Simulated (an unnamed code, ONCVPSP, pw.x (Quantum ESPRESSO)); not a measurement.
## Equation-of-state test of one ONCV potential (niobium)

ONCVPSP 4.0.1.1 (patched build) input, shortened (lines: element, Z, core and valence counts, functional; n l f; lmax; l rc ep ncon nbas qcut; lloc lpopt rc5 dvloc0; l nproj debl; icmod fcfact rcfact), LDA (Perdew-Wang 92), scalar-relativistic:

```
  Nb 41.00    7    3  -001012      upf
    1    0    2.00
    2    0    2.00
    2    1    6.00
    3    0    2.00
    3    1    6.00
    3    2   10.00
    4    0    2.00
    4    1    6.00
    4    2    4.00
    5    0    1.00
    2
    0    3.20    0.00    4    7    2.20
    1    2.10    0.00    4    8    5.50
    2    1.90    0.00    4    9    5.70
    4    5    1.30    1.00
    0    3    2.70
    1    2    1.10
    2    2    0.50
    1    0.60    0.00
```

In the p channel the program set the typed energies aside and used -1.272, 0.250 Ha.

Atomic tests: cutoffs needed: 14 Ha and 24 Ha (the cutoffs (Ha) at which the residual kinetic energy of the hardest occupied pseudo-wave falls to 1 and 0.1 mHa per electron); ghost test: no bound ghost flagged; GHOST(+) flagged for s at 20.9 eV; configuration tests: 2 of 4 tests not solved or not reliable.

Crystal test: sc Nb in pw.x 7.5, no spin, 12³ k-points, Fermi–Dirac smearing 0.01 Ry, cutoffs 60/240 Ry. The reference is all-electron LAPW (unnamed code) with the same functional, mesh and smearing; V0 and B0 come from Birch–Murnaghan fits to the pressures at five volumes. Errors are pseudo minus all-electron; Δ is the rms difference of the E(V) curves that follow from these fits, minima aligned, over ±6 % about the mean V0. Mesh and smearing are coarse, so the numbers serve the comparison and aren't converged zero-temperature values; the lattice is a test structure that the element need not adopt.

All-electron: a0 = 2.666 Å (V0 = 18.95 Å³/atom), B0 = 150.3 GPa.

Question: How far does the potential miss the all-electron equation of state?

Answer: mean pressure error (GPa): -0.40; a0 (Å): 2.664; a0 error (%): -0.08; B0 error (%): -0.2; Δ (meV/atom): 1.6. The largest radius (3.20 bohr) exceeds half the bond length (2.51 bohr), so the spheres overlap, which is one possible source of error among others. The generator flags a localised state at positive energy (s at 21 eV). Atomic configuration tests: 2 of 4 tests not solved or not reliable.

```csv
V (Å³/atom),P all-electron (GPa),P pseudo (GPa)
17.827,10.33,9.82
18.296,5.63,5.20
18.765,1.48,1.08
19.234,-2.19,-2.54
19.703,-5.44,-5.76
```

Question: At the middle volume, how do free energy and pressure move when the wave cutoff is lowered (ecutrho kept at four times it)?

Answer:

```
cutoff (Ry)  shift of F (meV/atom)  shift of P (GPa)
         27                  +75.2             -6.13
         36                   +6.0             +0.29
         48                   +2.3             -0.12
```

The run at the middle volume (84 k-points, 8 iterations) took about 6.1 s on one core of a shared host (Intel(R) Xeon(R) 6975P-C, 192 threads, 378 GiB, load 99).
